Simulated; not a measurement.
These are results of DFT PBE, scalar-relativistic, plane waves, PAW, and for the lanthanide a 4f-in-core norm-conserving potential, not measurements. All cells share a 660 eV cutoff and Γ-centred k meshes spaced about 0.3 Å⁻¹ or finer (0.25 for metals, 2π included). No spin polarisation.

Temperature and zero-point effects are left out.

Compare these two cells of PrPb₅, each relaxed at this level.

A. Space group P-62m (No. 189), hexagonal, a = 6.126 Å, c = 5.789 Å. Pr has 12 Pb at 3.52–3.54 Å; Pb on a site of symmetry m2m has 10 Pb at 3.48–3.57 Å and 2 Pr at 3.52 Å; Pb on a site of symmetry -6 is surrounded by 9 Pb at 3.54–3.55 Å and 3 Pr at 3.54 Å.

B. Space group R-3m (No. 166), trigonal, a = 6.606 Å, c = 15.737 Å. Around Pr lie 6 Pb at 3.24 Å and 6 Pb at 3.84 Å; around Pb on a site of symmetry 2/m lie 2 Pr at 3.24 Å, 4 Pb at 3.30 Å, 2 Pb at 3.64 Å and 4 Pb at 3.94 Å; Pb on a site of symmetry 3m has 3 Pb at 3.64 Å, 3 Pr at 3.84 Å, 9 Pb at 3.93–3.94 Å and 1 Pb at 4.30 Å.

Question: Which form is favoured at zero pressure, and by what margin per atom?

Answer: A is lower, by 20 meV/atom. A has space group P-62m (No. 189), 31.4 Å³/atom and no gap on its mesh; B has space group R-3m (No. 166), 33.0 Å³/atom and no gap. Counting all near atoms (those within 1.25 times the shortest distance at each site; a plus sign parts nearer from farther groups; a slash parts the counts of unlike sites), A has Pr 12, Pb 12 and B has Pr 6+6, Pb 6+6/16. The denser one is the lower, and pressure would at first widen the difference. Both come from trial cells of a structure search, whose lowest cell (P6/mmm, 31.5 Å³/atom) lies 39 meV/atom below the lower of the two.

For metals, differences of a few meV/atom aren't resolved. These runs have no spin–orbit coupling, which can matter for Pb. Cells relaxed within their symmetry can be saddle points. Some structure types and database cells were kept out of the candidates from the start, so a known form may be missing.

The lanthanide is trivalent by construction, without f bands, f moments or other valences.

Timing: 3 of the runs behind this (PBE cell relaxation; inputs of 6 atoms) needed 1.9 to 2.8 min of wall time each, on one thread of Intel Xeon Platinum 8488C (Sapphire Rapids). Launch command: `dft run input.yaml --threads 1 --pin off --max-ram 2816MiB --backend cpu --events-out ev --progress --plain --runs-dir out`. The hosts were shared, and the program was a development build.
